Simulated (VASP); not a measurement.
# TePb (Fm-3m) in VASP: further runs, part 2 of 2

VASP 6.6.1. The steps go on from the part before.

**5. Single point, r2SCAN**

The input, POSCAR:

```
TePb
1.0
    0.0000000000      3.2678555452      3.2678555452
    3.2678555452      0.0000000000      3.2678555452
    3.2678555452      3.2678555452      0.0000000000
Te Pb
1 1
Direct
    0.5000000000      0.5000000000      0.5000000000
    0.0000000000      0.0000000000      0.0000000000
```

The input, INCAR.step1:

```
SYSTEM = TePb
  ALGO = Normal
  EDIFF = 1E-5
  ENCUT = 550
  GGA = PE
  GGA_COMPAT = .False.
  ISMEAR = 0
  LASPH = .True.
  LCHARG = .False.
  LREAL = .False.
  LWAVE = .True.
  NBANDS = 17
  NELM = 120
  PREC = Accurate
  SIGMA = 0.01
```

The input, INCAR.step2:

```
SYSTEM = TePb
  ALGO = Normal
  EDIFF = 1E-6
  ENCUT = 550
  GGA_COMPAT = .False.
  ISIF = 2
  ISMEAR = 0
  ISTART = 1
  LASPH = .True.
  LCHARG = .False.
  LMIXTAU = .True.
  LREAL = .False.
  LWAVE = .False.
  METAGGA = R2SCAN
  NBANDS = 17
  NELM = 120
  PREC = Accurate
  SIGMA = 0.01
```

The input, KPOINTS:

```
k-points
0
Gamma
  6 6 6
  0 0 0
```

Potentials or basis: VASP PAW PBE potentials, release 64 (Te, Pb_d).

The run is started by

```console
$ cat potpaw_PBE.64/Te/POTCAR potpaw_PBE.64/Pb_d/POTCAR > POTCAR
$ cp INCAR.step1 INCAR
$ mpirun -np 1 vasp_std > vasp.out
$ cp INCAR.step2 INCAR
$ mpirun -np 1 vasp_std > vasp.out
```

OUTCAR:

```text
SYSTEM = TePb
   EDIFF = 1E-6
   ENCUT = 550
   ISIF = 2
   ISMEAR = 0
   ISTART = 1
   LASPH = .True.
   LREAL = .False.
   METAGGA = R2SCAN
   NELM = 120
   PREC = Accurate

 ion  position               nearest neighbor table
   1  0.500  0.500  0.500-   2 3.27   2 3.27   2 3.27   2 3.27   2 3.27   2 3.27
   2  0.000  0.000  0.000-   1 3.27   1 3.27   1 3.27   1 3.27   1 3.27   1 3.27

  LATTYP: Found a face centered cubic cell.
 ALAT       =     6.5357110904

  Lattice vectors:

 A1 = (   0.0000000000,   3.2678555452,   3.2678555452)
 A2 = (   3.2678555452,   0.0000000000,   3.2678555452)
 A3 = (   3.2678555452,   3.2678555452,   0.0000000000)

Analysis of symmetry for initial positions (statically):
=====================================================================
 Subroutine PRICEL returns:
 Original cell was already a primitive cell.

 Routine SETGRP: Setting up the symmetry group for a
 face centered cubic supercell.

 Subroutine GETGRP returns: Found 48 space group operations
 (whereof 48 operations were pure point group operations)
 out of a pool of 48 trial point group operations.

The static configuration has the point symmetry O_h .

[... 149 lines left out ...]
  energy without entropy =      -82.70647109  energy(sigma->0) =      -82.70647109

 E-fermi :   5.1143     XC(G=0):  -9.6527

 val. band max:        5.0664749922   @ k =   0.5000   0.0000   0.0000
 cond. band min:       6.1599799815   @ k =   0.5000   0.0000   0.0000
 fundamental gap:      1.0935049893
 Fermi energy:         5.1142521417

 k-point     1 :       0.0000    0.0000    0.0000
  band No.  band energies     occupation
      1     -12.2492      2.00000
      2     -12.2492      2.00000
      3     -12.2401      2.00000
      4     -12.2401      2.00000
      5     -12.2401      2.00000
      6      -7.1537      2.00000
[... 297 lines left out ...]
      4     -12.2256      2.00000
      5     -12.2175      2.00000
      6      -5.3831      2.00000
[... 9 lines left out ...]
     16      16.2248      0.00000
     17      17.0919      0.00000

------------------------ aborting loop because EDIFF is reached ----------------------------------------

  FORCE on cell =-STRESS in cart. coord.  units (eV):
  Direction    XX          YY          ZZ          XY          YZ          ZX
  --------------------------------------------------------------------------------------
  -------------------------------------------------------------------------------------
  Total       -0.0043330     -0.0043330     -0.0043330      0.0000000     -0.0000000      0.0000000
  in kB       -0.0994671     -0.0994671     -0.0994671      0.0000000     -0.0000000      0.0000000
  external PRESSURE =      -0.0994671 kB  Pullay stress =       0.0000000 kB

 VOLUME and BASIS-vectors are now :
 -----------------------------------------------------------------------------
  energy-cutoff  :      550.00
  volume of cell :       69.79
      direct lattice vectors                 reciprocal lattice vectors
     0.000000000  3.267855545  3.267855545    -0.153005539  0.153005539  0.153005539
     3.267855545  0.000000000  3.267855545     0.153005539 -0.153005539  0.153005539
     3.267855545  3.267855545  0.000000000     0.153005539  0.153005539 -0.153005539

 POSITION                                       TOTAL-FORCE (eV/Angst)
 -----------------------------------------------------------------------------------
      3.26786      3.26786      3.26786        -0.000000     -0.000000      0.000000
      0.00000      0.00000      0.00000         0.000000      0.000000     -0.000000
 -----------------------------------------------------------------------------------
    total drift:                               -0.000000      0.000000      0.000000

  FREE ENERGIE OF THE ION-ELECTRON SYSTEM (eV)
  ---------------------------------------------------
  free  energy   TOTEN  =       -82.7064710890 eV

  energy  without entropy=      -82.7064710890  energy(sigma->0) =      -82.70647109
```

OSZICAR.step1:

```text
N       E                     dE             d eps       ncg     rms          rms(c)
DAV:   1     0.150862173775E+03    0.15086E+03   -0.94140E+03   544   0.118E+03
DAV:   2     0.290447880978E+01   -0.14796E+03   -0.14422E+03   587   0.297E+02
DAV:   3    -0.737910087338E+01   -0.10284E+02   -0.10154E+02   725   0.838E+01
DAV:   4    -0.764787599950E+01   -0.26878E+00   -0.26865E+00   687   0.154E+01
DAV:   5    -0.765873207997E+01   -0.10856E-01   -0.10856E-01   800   0.277E+00    0.310E+00
DAV:   6    -0.752320263046E+01    0.13553E+00   -0.29982E-01   760   0.370E+00    0.191E+00
DAV:   7    -0.751963915035E+01    0.35635E-02   -0.88881E-02   658   0.141E+00    0.910E-01
DAV:   8    -0.752185327525E+01   -0.22141E-02   -0.10578E-02   661   0.104E+00    0.161E-01
DAV:   9    -0.752164903196E+01    0.20424E-03   -0.16673E-03   796   0.422E-01    0.742E-02
DAV:  10    -0.752169002904E+01   -0.40997E-04   -0.18486E-04   613   0.998E-02    0.209E-02
DAV:  11    -0.752169557141E+01   -0.55424E-05   -0.50056E-05   748   0.574E-02
   1 F= -.75216956E+01 E0= -.75216956E+01  d E =-.131969E-13
```

Run time: 2.8 min. Hardware: 1 thread of Intel Xeon 8259CL, shared host; peak memory 0.22 GiB.

What came out:

```yaml
Free_energy: -82.7065 eV
Pressure: 0.0 GPa
Band_gap_on_the_k_mesh: 1.09 eV
```

Caveat: the PAW data sets were made with another functional, which shifts forces and pressure a little; spin-orbit coupling is left out, which moves the levels of the heavy elements.

**6. Single point, HSE06**

POSCAR is that of step 5.

The input, INCAR.step1:

```
PREC     = Accurate       # precision mode
ENCUT    = 400            # plane-wave cutoff, eV
EDIFF    = 1E-5           # SCF threshold, eV
ISMEAR   = 0              # smearing method
SIGMA    = 0.01           # smearing width, eV
LREAL    = False          # projectors in reciprocal space
LASPH    = True           # aspherical terms in the spheres
NELM     = 120            # most SCF steps
ALGO     = Normal         # electronic algorithm
ISIF     = 2              # what is computed and relaxed
LWAVE    = True           # write WAVECAR
LCHARG   = False          # write CHGCAR
NBANDS   = 17             # bands
GGA      = PE             # functional
GGA_COMPAT= False
```

The input, INCAR.step2:

```
PREC     = Accurate       # precision mode
ENCUT    = 400            # plane-wave cutoff, eV
EDIFF    = 1E-6           # SCF threshold, eV
ISMEAR   = 0              # smearing method
SIGMA    = 0.01           # smearing width, eV
LREAL    = False          # projectors in reciprocal space
LASPH    = True           # aspherical terms in the spheres
NELM     = 120            # most SCF steps
ALGO     = Normal         # electronic algorithm
ISIF     = 2              # what is computed and relaxed
LWAVE    = False          # write WAVECAR
LCHARG   = False          # write CHGCAR
GGA      = PE             # functional
LHFCALC  = True           # exact exchange
HFSCREEN = 0.2079         # screening, 1/A
PRECFOCK = Normal       
NBANDS   = 17             # bands
ISTART   = 1            
GGA_COMPAT= False
```

The input, KPOINTS:

```
Automatic mesh
0
Gamma
  4 4 4
```

Potentials or basis: VASP PAW PBE potentials, release 64 (Te, Pb_d).

The run is started by

```console
$ cat potpaw_PBE.64/Te/POTCAR potpaw_PBE.64/Pb_d/POTCAR > POTCAR
$ cp INCAR.step1 INCAR
$ mpirun -np 1 vasp_std > vasp.out
$ cp INCAR.step2 INCAR
$ mpirun -np 1 vasp_std > vasp.out
```

OUTCAR:

```text
PREC = Accurate
   ENCUT = 400
   EDIFF = 1E-6
   ISMEAR = 0
   LREAL = False
   LASPH = True
   NELM = 120
   ISIF = 2
   GGA = PE
   LHFCALC = True
   HFSCREEN = 0.2079
   PRECFOCK = Normal
   ISTART = 1

 ion  position               nearest neighbor table
   1  0.500  0.500  0.500-   2 3.27   2 3.27   2 3.27   2 3.27   2 3.27   2 3.27
   2  0.000  0.000  0.000-   1 3.27   1 3.27   1 3.27   1 3.27   1 3.27   1 3.27

  LATTYP: Found a face centered cubic cell.
 ALAT       =     6.5357110904

[... 338 lines left out ...]
------------------------ aborting loop because EDIFF is reached ----------------------------------------

  FORCE on cell =-STRESS in cart. coord.  units (eV):
  Direction    XX          YY          ZZ          XY          YZ          ZX
  --------------------------------------------------------------------------------------
  -------------------------------------------------------------------------------------
  Total       -0.2209929     -0.2209929     -0.2209929     -0.0000000      0.0000000      0.0000000
  in kB       -5.0730637     -5.0730637     -5.0730637     -0.0000000      0.0000000      0.0000000
  external PRESSURE =      -5.0730637 kB  Pullay stress =       0.0000000 kB

 VOLUME and BASIS-vectors are now :
 -----------------------------------------------------------------------------
  energy-cutoff  :      400.00
  volume of cell :       69.79
      direct lattice vectors                 reciprocal lattice vectors
     0.000000000  3.267855545  3.267855545    -0.153005539  0.153005539  0.153005539
     3.267855545  0.000000000  3.267855545     0.153005539 -0.153005539  0.153005539
     3.267855545  3.267855545  0.000000000     0.153005539  0.153005539 -0.153005539

 POSITION                                       TOTAL-FORCE (eV/Angst)
 -----------------------------------------------------------------------------------
      3.26786      3.26786      3.26786         0.000000     -0.000000     -0.000000
      0.00000      0.00000      0.00000         0.000000      0.000000      0.000000
 -----------------------------------------------------------------------------------
    total drift:                               -0.000003     -0.000000     -0.000003

  FREE ENERGIE OF THE ION-ELECTRON SYSTEM (eV)
  ---------------------------------------------------
  free  energy   TOTEN  =        -8.9680698151 eV

  energy  without entropy=       -8.9680698151  energy(sigma->0) =       -8.96806982
```

OSZICAR.step1:

```text
N       E                     dE             d eps       ncg     rms          rms(c)
DAV:   1     0.144095879413E+03    0.14410E+03   -0.78082E+03   272   0.934E+02
DAV:   2     0.249607954762E+01   -0.14160E+03   -0.13752E+03   281   0.270E+02
DAV:   3    -0.738488019862E+01   -0.98810E+01   -0.98404E+01   355   0.801E+01
DAV:   4    -0.764013332579E+01   -0.25525E+00   -0.25504E+00   327   0.148E+01
DAV:   5    -0.765163582908E+01   -0.11503E-01   -0.11502E-01   389   0.286E+00    0.313E+00
DAV:   6    -0.751559772609E+01    0.13604E+00   -0.31040E-01   404   0.369E+00    0.194E+00
DAV:   7    -0.751160550395E+01    0.39922E-02   -0.88172E-02   355   0.140E+00    0.916E-01
DAV:   8    -0.751371124809E+01   -0.21057E-02   -0.10554E-02   332   0.102E+00    0.175E-01
DAV:   9    -0.751353488974E+01    0.17636E-03   -0.16889E-03   403   0.421E-01    0.772E-02
DAV:  10    -0.751356683127E+01   -0.31942E-04   -0.20883E-04   306   0.112E-01    0.176E-02
DAV:  11    -0.751357207362E+01   -0.52424E-05   -0.52508E-05   357   0.603E-02
   1 F= -.75135721E+01 E0= -.75135721E+01  d E =-.140174E-48
```

Wall time 16 min (1 thread of Intel Xeon 8259CL, shared host); peak memory 0.28 GiB.

What came out:

```yaml
Free_energy: -8.9681 eV
Pressure: -0.5 GPa
Band_gap_on_the_k_mesh: 1.17 eV
```

Levels at points of the mesh, in eV from the valence-band top:
| k point | band 6 | band 7 | band 8 | band 9 | band 10 | band 11 | band 12 | band 13 | band 14 | band 15 |
| --- | --- | --- | --- | --- | --- | --- | --- | --- | --- | --- |
| (0.00, 0.00, 0.00) | -12.96 | -6.01 | -1.43 | -1.43 | -1.43 | 4.73 | 4.73 | 4.73 | 6.46 | 6.46 |
| (0.50, 0.00, 0.00) | -11.47 | -9.19 | -0.99 | -0.99 | 0.00 | 1.17 | 1.75 | 1.75 | 9.11 | 9.96 |
| (0.50, 0.50, 0.00) | -11.21 | -7.79 | -4.77 | -2.96 | -2.96 | 3.87 | 6.16 | 6.16 | 7.41 | 10.86 |

Caveat: the PAW data sets were made with another functional, which shifts forces and pressure a little; spin-orbit coupling is left out, which moves the levels of the heavy elements.

**7. Single point, HSE06**

POSCAR is that of step 6.

The input, INCAR.step1:

```
SYSTEM = TePb
ALGO = Normal ; EDIFF = 1E-5
ENCUT = 400 ; GGA = PE
GGA_COMPAT = .False. ; ISIF = 2
ISMEAR = 0 ; LASPH = .True.
LCHARG = .False. ; LREAL = .False.
LWAVE = .True. ; NBANDS = 17
NELM = 120 ; PREC = Accurate
SIGMA = 0.01
```

The input, INCAR.step2:

```
SYSTEM = TePb
ALGO = Normal ; EDIFF = 1E-6
ENCUT = 400 ; GGA = PE
GGA_COMPAT = .False. ; HFSCREEN = 0.2079
ISIF = 2 ; ISMEAR = 0
ISTART = 1 ; LASPH = .True.
LCHARG = .False. ; LHFCALC = .True.
LREAL = .False. ; LWAVE = .False.
NBANDS = 17 ; NELM = 120
PREC = Accurate ; PRECFOCK = Normal
SIGMA = 0.01
```

The input, KPOINTS:

```
k-points
0
Gamma
  4 4 4
  0 0 0
```

The run is started by

```console
$ cat potpaw_PBE.64/Te/POTCAR potpaw_PBE.64/Pb_d/POTCAR > POTCAR
$ cp INCAR.step1 INCAR
$ mpirun -np 1 vasp_std > vasp.out
$ cp INCAR.step2 INCAR
$ mpirun -np 1 vasp_std > vasp.out
```

It took 16 min on 1 thread of Intel Xeon 8259CL, shared host; peak memory 0.28 GiB.

It converged, with:

```yaml
Free_energy: -8.9681 eV
Pressure: -0.5 GPa
Band_gap_on_the_k_mesh: 1.17 eV
```

Levels at points of the mesh, in eV from the valence-band top:
```csv
k point,band 7,band 8,band 9,band 10,band 11,band 12,band 13,band 14
"(0.00, 0.00, 0.00)",-6.01,-1.43,-1.43,-1.43,4.73,4.73,4.73,6.46
"(0.50, 0.00, 0.00)",-9.19,-0.99,-0.99,0.00,1.17,1.75,1.75,9.11
"(0.50, 0.50, 0.00)",-7.79,-4.77,-2.96,-2.96,3.87,6.16,6.16,7.41
```

Caveat: the PAW data sets were made with another functional, which shifts forces and pressure a little; spin-orbit coupling is left out, which moves the levels of the heavy elements.

**8. The runs side by side**

| level | k mesh | cutoff (eV) | grid for exact exchange (PRECFOCK) | share of exact exchange | screening parameter | gap on the mesh (eV) | pressure (GPa) |
| --- | --- | --- | --- | --- | --- | --- | --- |
| PBE | 6 × 6 × 6 | 500 | - | - | - | 0.80 | 0.6 |
| r2SCAN | 6 × 6 × 6 | 550 | - | - | - | 1.09 | 0.0 |
| HSE06 | 4 × 4 × 4 | 400 | Normal | 0.25 | 0.2079 1/Å | 1.17 | -0.5 |

Alike in all rows: task single point; potentials or basis VASP PAW PBE potentials, release 64 (Te, Pb_d); no spin polarisation; cell as given; smearing gaussian 0.01 eV.

On the cell as given the gap runs from 0.80 eV (PBE) to 1.17 eV (HSE06); the meshes differ, which moves gaps too. The pressure there spans -0.5 GPa (HSE06) to 0.6 GPa (PBE); a positive pressure means that this level wants a larger cell, a negative one a smaller.

Caveats: spin-orbit coupling is left out, which moves the levels of the heavy elements; the PAW data sets were made with another functional, which shifts forces and pressure a little (at least some runs).

Total energies depend on the potentials used, so only differences within one code and one set of settings carry meaning.

**9. Comparison with measurements**

Step 2. Measured gap of TePb: 0.19 eV (direct; 4.2 K; a printed reference work, monograph). This calculation gives 0.80 eV (+0.61 eV). Spin-orbit coupling on Pb, Te is left out. The value is that of PBE on a finite k mesh, which can miss the band edges, without temperature or zero-point motion.

Step 3. Measured gap of TePb: 0.19 eV (direct; 4.2 K; a printed reference work, monograph). This calculation gives 0.80 eV (+0.61 eV). Spin-orbit coupling on Pb, Te is left out. The value is that of PBE on a finite k mesh, which can miss the band edges, without temperature or zero-point motion.

Step 4. Measured gap of TePb: 0.19 eV (direct; 4.2 K; a printed reference work, monograph). This calculation gives 1.09 eV (+0.90 eV). Spin-orbit coupling on Pb, Te is left out. The value is that of r2SCAN on a finite k mesh, which can miss the band edges, without temperature or zero-point motion.

Step 5. A measured gap of TePb is 0.19 eV (direct; 4.2 K; a printed reference work, monograph); the calculated 1.09 eV misses it by +0.90 eV. Spin-orbit coupling on Pb, Te is left out. The value is that of r2SCAN on a finite k mesh, which can miss the band edges, without temperature or zero-point motion.

Step 6. A measured gap of TePb is 0.19 eV (direct; 4.2 K; a printed reference work, monograph); the calculated 1.17 eV misses it by +0.98 eV. Spin-orbit coupling on Pb, Te is left out. The value is that of HSE06 on a finite k mesh, which can miss the band edges, without temperature or zero-point motion.

Step 7. Measured gap of TePb: 0.19 eV (direct; 4.2 K; a printed reference work, monograph). This calculation gives 1.17 eV (+0.98 eV). Spin-orbit coupling on Pb, Te is left out. The value is that of HSE06 on a finite k mesh, which can miss the band edges, without temperature or zero-point motion.
